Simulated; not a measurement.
## Charge transition levels of Mg started on a B site in zincblende BN

Supercell of 128 atoms (a = 10.199 Å, b = 10.199 Å, c = 10.199 Å, α = 60.00°, β = 60.00°, γ = 60.00°), the single k point (¼, ¼, ¼) without its symmetry partners, the program with PAW and plane waves, without spin–orbit coupling. Each charge state was relaxed with PBEsol; where several starts ran, each row takes the lowest. The valence top and gap of the host come from its small cell on a dense mesh, with the band extrema sought between the mesh points, lined up by the mean potential. Energies hold the monopole and alignment terms (assumed dielectric constant 7.1) and put the Fermi level at the host's valence top.

PBEsol (host gap 4.30 eV):

```
charge  energy less that of q = 0 (eV)  moment (μB)  nearest atoms to the placed atom or the middle of the vacant sites (Å)
     0                           0.000          1.0                                          N 1.82, N 1.83, N 1.83, N 1.83
    −1                           0.630  0 (no spin)                                          N 1.81, N 1.81, N 1.81, N 1.82
```

(1) Where do the PBEsol transition levels lie? A level (q/q′) is [E(q′) − E(q)]/(q − q′).

Semilocal functionals tend to spread a hole or an electron that a hybrid traps.

## Answers

(1) Among the charges computed, from the valence top: (0/−1) at 0.63 eV.

Mg on the B site acts as an acceptor, with its (0/−1) level at 0.63 eV, low in the gap but well above thermal energy at room temperature. On this result it would release few holes under ordinary conditions, so it is not a shallow dopant. The origin is the valence mismatch: Mg supplies one electron fewer than B, leaving a hole in states that are probably mainly N 2p, since the Mg valence s states lie much higher in energy. The neutral moment of 1.0 μB fits this single hole.

The Mg–N distances are clearly longer than the B–N bond of the host yet short for Mg–N bonds, as expected when a large ion is squeezed into a small, stiff site. They hardly change when the hole is filled, which suggests that the acceptor state has little Mg–N bonding character or extends over several atoms. Whether Mg would favour this site over an interstitial one, where it would act as a compensating donor, remains open.

Wall time of the runs, where recorded: PBEsol single point (4 runs, 2 to 128 atoms), 0.5 to 33 s each on 7 to 8 threads, plus one NVIDIA GB300 GPU for 2 of the runs; PBEsol relaxation (2 runs, 128 atoms), 6 to 9.5 s each on one NVIDIA GB200 GPU, with 8 threads. They ran on 7 to 8 threads of Arm Neoverse V2 (where recorded), plus one NVIDIA GB200 or GB300 GPU for 4 of the runs. The times give a sense of scale, and aren't a controlled comparison. Some machines were shared, so the times are rough. The program was a development build.
